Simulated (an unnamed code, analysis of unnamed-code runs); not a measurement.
# N on an O site in ZnO: charge-transition level, PBE, part 2 of 3

How near does this set-up come to the measured charge-transition level? Subject: N on an O site in ZnO. Set-up: PBE, 72-site cell, PBE lattice, 420 eV, k: the single point 1/4 1/4 1/4 then 2x2x2 shifted 0.5 0.5 0.5, random start of 0.1 A. The model is a cell of 72 host atoms with 1 O taken out and 1 N put in. The level is the Fermi energy at which two charge states have equal formation energy, after a correction for the images of the charge. Another start tests whether the structure found is the lowest.

unnamed code; PBE, 72-site cell, PBE lattice, 420 eV, k: the single point 1/4 1/4 1/4 then 2x2x2 shifted 0.5 0.5 0.5, random start of 0.1 A.

So far: The structure; Relaxation, charge 0.

## 3. Relaxation, charge −1

Level of this step: plane-wave PAW DFT, PBE; relaxation of all atoms of a defect supercell (unnamed code).

The input displaces the atoms at random before the relaxation, so that it can leave a symmetric saddle if there is one.

relax1/input.yaml

```yaml
relax:
  f_tol: 0.02
  max_steps: 80
  random_displacement: { amplitude: 0.1, seed: 594 }
crystal:
  lattice:
    - [9.83855992, 0.0, 0.0]
    - [-4.91927996, 8.52044283, 0.0]
    - [0.0, 0.0, 10.58650209]
  atoms:
    - { symbol: Zn, position: [0.111111111, 0.222222222, 0.249983552] }
    - { symbol: Zn, position: [0.222222222, 0.111111111, -1.6448e-05] }
    - { symbol: O, position: [0.222222222, 0.111111111, 0.189521448] }
    - { symbol: O, position: [0.111111111, 0.222222222, 0.439521448] }
    - { symbol: Zn, position: [0.111111111, 0.222222222, 0.749983552] }
    - { symbol: Zn, position: [0.222222222, 0.111111111, 0.499983552] }
    - { symbol: O, position: [0.222222222, 0.111111111, 0.689521448] }
    - { symbol: O, position: [0.111111111, 0.222222222, 0.939521448] }
    - { symbol: Zn, position: [0.111111111, 0.555555556, 0.249983552] }
    - { symbol: Zn, position: [0.222222222, 0.444444444, -1.6448e-05] }
    - { symbol: O, position: [0.222222222, 0.444444444, 0.189521448] }
    - { symbol: O, position: [0.111111111, 0.555555556, 0.439521448] }
    - { symbol: Zn, position: [0.111111111, 0.555555556, 0.749983552] }
    - { symbol: Zn, position: [0.222222222, 0.444444444, 0.499983552] }
    - { symbol: O, position: [0.222222222, 0.444444444, 0.689521448] }
    - { symbol: O, position: [0.111111111, 0.555555556, 0.939521448] }
    - { symbol: Zn, position: [0.111111111, 0.888888889, 0.249983552] }
    - { symbol: Zn, position: [0.222222222, 0.777777778, -1.6448e-05] }
    - { symbol: O, position: [0.222222222, 0.777777778, 0.189521448] }
    - { symbol: O, position: [0.111111111, 0.888888889, 0.439521448] }
    - { symbol: Zn, position: [0.111111111, 0.888888889, 0.749983552] }
    - { symbol: Zn, position: [0.222222222, 0.777777778, 0.499983552] }
    - { symbol: O, position: [0.222222222, 0.777777778, 0.689521448] }
    - { symbol: O, position: [0.111111111, 0.888888889, 0.939521448] }
    - { symbol: Zn, position: [0.444444444, 0.222222222, 0.249983552] }
    - { symbol: Zn, position: [0.555555556, 0.111111111, -1.6448e-05] }
    - { symbol: O, position: [0.555555556, 0.111111111, 0.189521448] }
    - { symbol: O, position: [0.444444444, 0.222222222, 0.439521448] }
    - { symbol: Zn, position: [0.444444444, 0.222222222, 0.749983552] }
    - { symbol: Zn, position: [0.555555556, 0.111111111, 0.499983552] }
    - { symbol: O, position: [0.555555556, 0.111111111, 0.689521448] }
    - { symbol: O, position: [0.444444444, 0.222222222, 0.939521448] }
    - { symbol: Zn, position: [0.444444444, 0.555555556, 0.249983552] }
    - { symbol: Zn, position: [0.555555556, 0.444444444, -1.6448e-05] }
    - { symbol: O, position: [0.555555556, 0.444444444, 0.189521448] }
    - { symbol: "N", position: [0.444444444, 0.555555556, 0.439521448] }
    - { symbol: Zn, position: [0.444444444, 0.555555556, 0.749983552] }
    - { symbol: Zn, position: [0.555555556, 0.444444444, 0.499983552] }
    - { symbol: O, position: [0.555555556, 0.444444444, 0.689521448] }
    - { symbol: O, position: [0.444444444, 0.555555556, 0.939521448] }
    - { symbol: Zn, position: [0.444444444, 0.888888889, 0.249983552] }
    - { symbol: Zn, position: [0.555555556, 0.777777778, -1.6448e-05] }
    - { symbol: O, position: [0.555555556, 0.777777778, 0.189521448] }
    - { symbol: O, position: [0.444444444, 0.888888889, 0.439521448] }
    - { symbol: Zn, position: [0.444444444, 0.888888889, 0.749983552] }
    - { symbol: Zn, position: [0.555555556, 0.777777778, 0.499983552] }
    - { symbol: O, position: [0.555555556, 0.777777778, 0.689521448] }
    - { symbol: O, position: [0.444444444, 0.888888889, 0.939521448] }
    - { symbol: Zn, position: [0.777777778, 0.222222222, 0.249983552] }
    - { symbol: Zn, position: [0.888888889, 0.111111111, -1.6448e-05] }
    - { symbol: O, position: [0.888888889, 0.111111111, 0.189521448] }
    - { symbol: O, position: [0.777777778, 0.222222222, 0.439521448] }
    - { symbol: Zn, position: [0.777777778, 0.222222222, 0.749983552] }
    - { symbol: Zn, position: [0.888888889, 0.111111111, 0.499983552] }
    - { symbol: O, position: [0.888888889, 0.111111111, 0.689521448] }
    - { symbol: O, position: [0.777777778, 0.222222222, 0.939521448] }
    - { symbol: Zn, position: [0.777777778, 0.555555556, 0.249983552] }
    - { symbol: Zn, position: [0.888888889, 0.444444444, -1.6448e-05] }
    - { symbol: O, position: [0.888888889, 0.444444444, 0.189521448] }
    - { symbol: O, position: [0.777777778, 0.555555556, 0.439521448] }
    - { symbol: Zn, position: [0.777777778, 0.555555556, 0.749983552] }
    - { symbol: Zn, position: [0.888888889, 0.444444444, 0.499983552] }
    - { symbol: O, position: [0.888888889, 0.444444444, 0.689521448] }
    - { symbol: O, position: [0.777777778, 0.555555556, 0.939521448] }
    - { symbol: Zn, position: [0.777777778, 0.888888889, 0.249983552] }
    - { symbol: Zn, position: [0.888888889, 0.777777778, -1.6448e-05] }
    - { symbol: O, position: [0.888888889, 0.777777778, 0.189521448] }
    - { symbol: O, position: [0.777777778, 0.888888889, 0.439521448] }
    - { symbol: Zn, position: [0.777777778, 0.888888889, 0.749983552] }
    - { symbol: Zn, position: [0.888888889, 0.777777778, 0.499983552] }
    - { symbol: O, position: [0.888888889, 0.777777778, 0.689521448] }
    - { symbol: O, position: [0.777777778, 0.888888889, 0.939521448] }
  host:
    repeats: [3, 3, 2]
    atoms:
      - { symbol: Zn, position: [0.333333333, 0.666666667, 0.499967103] }
      - { symbol: Zn, position: [0.666666667, 0.333333333, -3.2897e-05] }
      - { symbol: O, position: [0.666666667, 0.333333333, 0.379042897] }
      - { symbol: O, position: [0.333333333, 0.666666667, 0.879042897] }
total_charge: -1
basis:
  ecutwfc: 420
  xc_grid: 2
hamiltonian:
  xc: pbe
kpoints:
  mp_grid: { grid: [1, 1, 1], shift: [0.25, 0.25, 0.25] }
scf:
  occupations: { method: fermi_dirac, width: 0.01 }
  max_iter: 120
output:
  forces: true
  charged_corrections:
    epsilon: [5.21, 5.21, 5.27]
    static_epsilon: [10.56, 10.56, 11.59]
    defect_position: [0.444444, 0.555556, 0.439521]
checkpoint:
  write: "../relax1.run"
  compress: false
  write_wavefunctions: true
  write_every: 100000
```

Run with:

```console
$ dft run input.yaml --threads 4 --pin off --max-ram 7536MiB --backend cpu --events-out ev --progress --plain --runs-dir out
```

Numbers of over 12 decimals in the logs are rounded to 6 here.

What it wrote:

```text
[...]
Crystal: 72 atoms, lattice volume = 887.455 Å³
Basis set: ecut = 420 eV, 17351 PW (Γ), exchange–correlation on 144×144×144 points (8 copies of the dense FFT grid, shifted against one another)
Bands: 396, of which v1, the nominal top of the filled ones, is band 324 counted from 1 (323 counted from 0)
Symmetry: 1 space group operations
k-points: 1
[...]
SCF iter   1: F=—  HF=-139730.343331 eV  |F-HF|=—  |Δ(HF+E_count)|=         —  Δρ=8.46e-3  dr2=6.99e-1  ethr=1.77e-3  ⟨swp⟩=6.0  Hψ=1400  notcnv=0  defer=6
[...]
SCF iter   9: F=-139730.183976 eV  HF=-139730.183977 eV  |F-HF|=1.02e-6  |Δ(HF+E_count)|=   1.58e-6  Δρ=1.73e-5  dr2=1.97e-6  ethr=1.54e-9  ⟨swp⟩=4.0  Hψ=1183  notcnv=0
SCF 1 converged in 9 iterations: F = -139730.183976 eV  dr2 = 1.97e-6
[...]
--- Relaxed structure (6 steps of the walk, 6 accepted, 0 SCFs on fresh bases) ---
  F+E_penalty+E_count = -139734.53825962 eV   max|allowed force component| = 1.716e-2 eV/Å
  atoms:
    - { symbol: Zn, position: [0.112018, 0.224995, 0.251102] }
    - { symbol: Zn, position: [0.223074, 0.111502, 0.000856] }
    [... 8 atoms left out ...]
    - { symbol: O, position: [0.221001, 0.444331, 0.185335] }
    [... 2 atoms left out ...]
    - { symbol: Zn, position: [0.231985, 0.449364, 0.497947] }
    - { symbol: O, position: [0.219362, 0.443480, 0.691720] }
    [... 17 atoms left out ...]
    - { symbol: Zn, position: [0.444082, 0.556074, 0.256883] }
    [... 1 atom left out ...]
    - { symbol: O, position: [0.556047, 0.443960, 0.185310] }
    - { symbol: N, position: [0.445706, 0.555774, 0.439304] }
    [... 1 atom left out ...]
    - { symbol: Zn, position: [0.552373, 0.448639, 0.497321] }
    [... 4 atoms left out ...]
    - { symbol: O, position: [0.555954, 0.779435, 0.185189] }
    [... 2 atoms left out ...]
    - { symbol: Zn, position: [0.551807, 0.769555, 0.497568] }
    - { symbol: O, position: [0.556662, 0.780789, 0.691618] }
    [... 25 atoms left out ...]
[key lines of the parts left out:]
SCF converged after 7 iterations
Free energy (F): -139734.538260 eV
Fermi energy:    7.988867 eV
```

The job ended after 2.6 min (4 threads of Arm Neoverse V1, shared host; peak memory 2.2 GiB; 9.8 min of CPU time).

The steps of the relaxation:

```tsv
step	energy less that of the first step (eV)	largest force component (eV/Å)
1	0.0000	2.1310
2	-2.6064	1.3719
3	-4.3500	0.0596
4	-4.3500	0.0596
5	-4.3543	0.0240
6	-4.3543	0.0172
```

The atoms that moved most (Å, from the sites as typed, ahead of the random displacement, the mean shift of all atoms taken out):

```tsv
atom	dx	dy	dz	length
Zn14	0.071	0.039	-0.021	0.084
Zn46	0.003	-0.073	-0.025	0.077
Zn33	-0.007	0.002	0.074	0.074
Zn38	-0.053	0.033	-0.027	0.068
Zn37	-0.003	-0.001	-0.058	0.058
O43	-0.005	0.012	-0.045	0.047
O11	-0.012	-0.004	-0.043	0.045
O35	0.006	-0.007	-0.044	0.045
```

Neighbours of N36 at the end:

```tsv
atom	distance (Å)
Zn38	1.922
Zn46	1.923
Zn14	1.924
Zn33	1.931
Zn37	3.230
O39	3.282
O47	3.288
O35	3.288
O68	3.295
O15	3.295
O43	3.297
O60	3.297
O4	3.299
O28	3.299
O11	3.301
O44	3.304
```

Numbers from this step:

* free energy: -139734.5383 eV

The relaxation ends 60 meV an atom lower than the displaced start, with a largest force component of 0.017 eV/Å.

## 4. Single point, charge 0

The relaxed structure is kept, and the final numbers are taken at the final level and k-points.

This step: plane-wave PAW DFT, PBE; single point of a defect supercell.

point0/input.yaml

```yaml
crystal:
  lattice:
    - [9.83855992, 0.0, 0.0]
    - [-4.91927996, 8.52044283, 0.0]
    - [0.0, 0.0, 10.58650209]
  atoms:
    - { symbol: Zn, position: [0.111508095, 0.223343926, 0.250776471] }
    - { symbol: Zn, position: [0.222418787, 0.111218613, 5.9823e-05] }
    - { symbol: O, position: [0.22247961, 0.111335805, 0.189779424] }
    - { symbol: O, position: [0.109212304, 0.221555408, 0.440132422] }
    - { symbol: Zn, position: [0.110082408, 0.222661373, 0.750282724] }
    - { symbol: Zn, position: [0.221436395, 0.111967625, 0.499176557] }
    - { symbol: O, position: [0.221409351, 0.111711692, 0.689009173] }
    - { symbol: O, position: [0.111209062, 0.222023069, 0.939968209] }
    - { symbol: Zn, position: [0.11289168, 0.554806037, 0.250046884] }
    - { symbol: Zn, position: [0.22335622, 0.444756286, -0.000706422] }
    - { symbol: O, position: [0.224481284, 0.444896591, 0.188400168] }
    - { symbol: O, position: [0.11089598, 0.554786024, 0.440110417] }
    - { symbol: Zn, position: [0.110083123, 0.556338918, 0.750245979] }
    - { symbol: Zn, position: [0.228475767, 0.447015224, 0.499660047] }
    - { symbol: O, position: [0.219213353, 0.443905915, 0.69116649] }
    - { symbol: O, position: [0.111534818, 0.556033031, 0.939969066] }
    - { symbol: Zn, position: [0.111598361, 0.889092674, 0.250026039] }
    - { symbol: Zn, position: [0.222618163, 0.777842046, 0.000613989] }
    - { symbol: O, position: [0.222863394, 0.777684693, 0.190419056] }
    - { symbol: O, position: [0.112227153, 0.8890081, 0.439766554] }
    - { symbol: Zn, position: [0.110886312, 0.889673436, 0.749789786] }
    - { symbol: Zn, position: [0.223101276, 0.777459713, 0.499771227] }
    - { symbol: O, position: [0.22199748, 0.77857081, 0.689549809] }
    - { symbol: O, position: [0.111682226, 0.889077096, 0.93960581] }
    - { symbol: Zn, position: [0.444856846, 0.222265019, 0.248781737] }
    - { symbol: Zn, position: [0.555718705, 0.111172422, 5.2e-05] }
    - { symbol: O, position: [0.555534019, 0.110086627, 0.18987531] }
    - { symbol: O, position: [0.445064652, 0.222866785, 0.439135094] }
    - { symbol: Zn, position: [0.442987876, 0.223154195, 0.74892758] }
    - { symbol: Zn, position: [0.555951942, 0.110768634, 0.500234449] }
    - { symbol: O, position: [0.554924112, 0.112664741, 0.689431582] }
    - { symbol: O, position: [0.444363255, 0.221801071, 0.938140974] }
    - { symbol: Zn, position: [0.447640158, 0.552283647, 0.254257411] }
    - { symbol: Zn, position: [0.556032104, 0.444596461, -0.002848208] }
    - { symbol: O, position: [0.55758532, 0.44284849, 0.18547866] }
    - { symbol: "N", position: [0.443927124, 0.556618663, 0.439136951] }
    - { symbol: Zn, position: [0.442653548, 0.557570794, 0.747825782] }
    - { symbol: Zn, position: [0.556373599, 0.445548101, 0.497638074] }
    - { symbol: O, position: [0.554716652, 0.445731792, 0.687034413] }
    - { symbol: O, position: [0.444851653, 0.555638548, 0.937604461] }
    - { symbol: Zn, position: [0.445521729, 0.887483643, 0.250100957] }
    - { symbol: Zn, position: [0.555679134, 0.776874842, -0.000520934] }
    - { symbol: O, position: [0.555353583, 0.775702831, 0.188768779] }
    - { symbol: O, position: [0.446041838, 0.889231209, 0.44018929] }
    - { symbol: Zn, position: [0.443928713, 0.890285123, 0.750543273] }
    - { symbol: Zn, position: [0.554218301, 0.772065077, 0.500516268] }
    - { symbol: O, position: [0.556551468, 0.781324318, 0.691591351] }
    - { symbol: O, position: [0.444726005, 0.889153206, 0.940253066] }
    - { symbol: Zn, position: [0.778077773, 0.222444842, 0.249857678] }
    - { symbol: Zn, position: [0.889229822, 0.111335694, 0.000439413] }
    - { symbol: O, position: [0.889049172, 0.11126488, 0.189859786] }
    - { symbol: O, position: [0.777194197, 0.222969011, 0.439608445] }
    - { symbol: Zn, position: [0.777075094, 0.223281031, 0.750430616] }
    - { symbol: Zn, position: [0.88878781, 0.111894073, 0.500806904] }
    - { symbol: O, position: [0.88803381, 0.112338501, 0.690454867] }
    - { symbol: O, position: [0.777797984, 0.222567227, 0.940011348] }
    - { symbol: Zn, position: [0.778456911, 0.555711227, 0.248704378] }
    - { symbol: Zn, position: [0.889437415, 0.444850734, -5.2816e-05] }
    - { symbol: O, position: [0.890255623, 0.444702382, 0.189707494] }
    - { symbol: O, position: [0.778628721, 0.555971606, 0.438938753] }
    - { symbol: Zn, position: [0.777479708, 0.55756548, 0.748961197] }
    - { symbol: Zn, position: [0.889683157, 0.444376321, 0.500237891] }
    - { symbol: O, position: [0.887596192, 0.445240485, 0.689431156] }
    - { symbol: O, position: [0.778754757, 0.55627709, 0.938184405] }
    - { symbol: Zn, position: [0.777215698, 0.888925273, 0.250916418] }
    - { symbol: Zn, position: [0.889481798, 0.778147467, 9.0901e-05] }
    - { symbol: O, position: [0.889323493, 0.778198667, 0.189801161] }
    - { symbol: O, position: [0.779197865, 0.891375223, 0.440207523] }
    - { symbol: Zn, position: [0.77796099, 0.890422117, 0.750574134] }
    - { symbol: Zn, position: [0.889180699, 0.779360938, 0.499172665] }
    - { symbol: O, position: [0.888894243, 0.779175883, 0.689028357] }
    - { symbol: O, position: [0.778364425, 0.889242843, 0.940226528] }
  host:
    repeats: [3, 3, 2]
    atoms:
      - { symbol: Zn, position: [0.333333333, 0.666666667, 0.499967103] }
      - { symbol: Zn, position: [0.666666667, 0.333333333, -3.2897e-05] }
      - { symbol: O, position: [0.666666667, 0.333333333, 0.379042897] }
      - { symbol: O, position: [0.333333333, 0.666666667, 0.879042897] }
basis:
  ecutwfc: 420
  xc_grid: 2
hamiltonian:
  xc: pbe
kpoints:
  mp_grid: { grid: [2, 2, 2], shift: [0.5, 0.5, 0.5] }
magnetization:
  spin_polarized: true
  initial_magnetization: 1
  spin_locking: { lock_magnetization: hard }
scf:
  occupations: { method: fermi_dirac, width: 0.01 }
  max_iter: 120
output:
  forces: true
  charged_corrections:
    epsilon: [5.21, 5.21, 5.27]
    static_epsilon: [10.56, 10.56, 11.59]
    defect_position: [0.444444, 0.555556, 0.439521]
  eigenvalues: true
checkpoint:
  read: "../relax0.run"
  write: "../point0.run"
  compress: false
  write_wavefunctions: true
  write_every: 100000
```

What it wrote:

```text
[...]
Crystal: 72 atoms, lattice volume = 887.455 Å³
Basis set: ecut = 420 eV, 17351 PW (Γ), exchange–correlation on 144×144×144 points (8 copies of the dense FFT grid, shifted against one another)
Bands: 396, of which v1, the nominal top of the filled ones, is band 324 counted from 1 (323 counted from 0)
Symmetry: 1 space group operations
[...]
k-points: 4 of 8 (time reversal used)
[...]
Stability of the state it starts from, as read at its close in the collinear treatment: not read negative (Ritz values of 1 − χ₀K, real part plus size of imaginary part, from 0.63 to 0.66, by its mixing steps under no symmetry); [...]
Starting moments: Σ|m| = 1 μB on 72 of 72 sites; this step starts from the density that it was given
[...]
iter 1 solved again at ethr=1.11e-5 eV; its pass at ethr=3.10e-3 eV (dr2=7.20e-2 eV) is discarded
[...]
--- Forces (eV/Å), atoms counted from 1 ---
  atom   1  Zn     0.02278330     0.02707071    -0.07958848
  atom   2  Zn     0.01336014     0.01041300     0.00518443
  [... 8 atoms left out ...]
  atom  11  O     -0.03177839    -0.06129489    -0.04446818
  [... 2 atoms left out ...]
  atom  14  Zn    -0.09077035     0.08284678     0.00492163
  [... 18 atoms left out ...]
  atom  33  Zn    -0.06881297     0.03297194     0.08541570
  [... 2 atoms left out ...]
  atom  36  N      0.22700898    -0.13577758    -0.01602861
  atom  37  Zn     0.08386292    -0.04217552    -0.00719857
  atom  38  Zn    -0.22225107     0.16102302    -0.07791266
  atom  39  O      0.04010929    -0.01448172     0.14394740
  [... 3 atoms left out ...]
  atom  43  O      0.04697164     0.03017061    -0.01591568
  atom  44  O      0.01808933     0.00539531     0.00000813
  [... 1 atom left out ...]
  atom  46  Zn    -0.08579133     0.03309227     0.05057428
  [... 26 atoms left out ...]
  max |Σ_I F_I| component: 1.87e-5 eV/Å
--- Band table (eV; the first three rows and the last of 8) ---
[...]
[... further k-points left out ...]
[key lines of the parts left out:]
SCF converged after 20 iterations
Magnetization: 1.0000 μB (324.0000 up, 323.0000 down)
Free energy (F): -139740.929576 eV
Fermi energy:    6.889922 (↑ 7.530726, ↓ 6.889922) eV
```

The job ended after 9 min (4 threads; peak memory 4.5 GiB; 36 min of CPU time).

The column dr2 measures how far the density is from self-consistency, as an energy; F and HF (Harris–Foulkes) agree once it is small.

Read from the output:

```
free energy                           : -139740.9296 eV
smearing term TS                      : 0.005147 eV
total moment                          : 1 μB
integral of the absolute spin density : 1.109 μB
spin contamination                    : 0.003343
```

(Part 2 of 3 ends here.)

[Logs are printed without paths, hosts, clocks, repeated set-up lines and the standing remarks that a program may print on its own settings, such as how far it seeks lower states.]

[Hosts, paths, dates, database ids (printed as entryN), source tags and the programs' standing remarks are cut or masked in the printed files.]

[For some hosts the program warned that the k-mesh of the response run may be too coarse for force constants and the static dielectric constant; such warnings are not shown here.]
